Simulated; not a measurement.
Level of theory: DFT PBE, scalar-relativistic, plane waves, PAW. Settings: cutoff 420 eV, Γ-centred meshes spaced at most about 0.3 Å⁻¹, and about 0.25 Å⁻¹ or finer for metals (2π included), Gaussian smearing. No spin polarisation.

These are static total energies at zero pressure.

Compare these two cells of InGa3As2, each relaxed at this level.

A.

```
CELL_PARAMETERS angstrom
2.84136 -4.83156 0.00000
2.84136 4.83156 0.00000
0.00000 0.00000 4.84315
ATOMIC_POSITIONS crystal
In 0.50000 0.50000 0.00000
Ga 0.16455 0.83545 0.00000
Ga 0.83545 0.16455 0.00000
Ga 0.00000 0.00000 0.50000
As 0.00000 0.50000 0.50000
As 0.50000 0.00000 0.50000
```

B.

```
CELL_PARAMETERS angstrom
6.49066 0.00000 0.00000
-3.24533 5.62108 0.00000
0.00000 0.00000 3.87359
ATOMIC_POSITIONS crystal
In 0.00000 0.00000 0.00000
Ga 0.50000 0.00000 0.50000
Ga 0.50000 0.50000 0.50000
Ga 0.00000 0.50000 0.50000
As 0.33333 0.66667 0.00000
As 0.66667 0.33333 0.00000
```

Question: Which form is favoured at zero pressure, and by what margin per atom?

Answer: B is lower, by 27 meV/atom. A has space group Cmmm (No. 65), 22.2 Å³/atom and no gap on its mesh; B has space group P6/mmm (No. 191), 23.6 Å³/atom and no gap. Counting As atoms around Ga and In (those within 1.25 times the shortest such distance or 1.15 times the sum of covalent radii, 1.27 where that leaves under three; the shortest distance is added where it exceeds 1.18 times the sum of covalent radii; a slash parts the counts of unlike sites), A has In 8 from 3.7 Å, Ga 4/4 from 2.9 Å and B has In 6 from 3.7 Å, Ga 4. The lower one is the more open, so pressure narrows the difference. Even the lower one lies +0.11 eV/atom against the reference forms of the elements (uncorrected), so neither is stable at this level. In A, In has 6 Ga at 3.24–3.26 Å, 8 As at 3.70 Å and 4 Ga at 3.73 Å; around Ga on a site of symmetry m2m lie 2 Ga at 2.90 Å, 4 As at 2.93 Å, 3 Ga at 3.18–3.29 Å and 3 In at 3.24–3.26 Å; As is surrounded by 6 Ga at 2.80–2.93 Å, 2 As at 2.84 Å and 4 In at 3.70 Å; 1 more site not described. In B, In is surrounded by 6 As at 3.75 Å, 12 Ga at 3.78 Å and 2 In at 3.87 Å; Ga has 4 As at 2.69 Å, 4 Ga at 3.25 Å and 4 In at 3.78 Å; As has 6 Ga at 2.69 Å, 5 As at 3.75–3.87 Å and 3 In at 3.75 Å. Both come from invented guesses.

The k mesh leaves some 4 meV/atom of noise in the energy of each metallic cell. Cells relaxed within their symmetry can be saddle points.
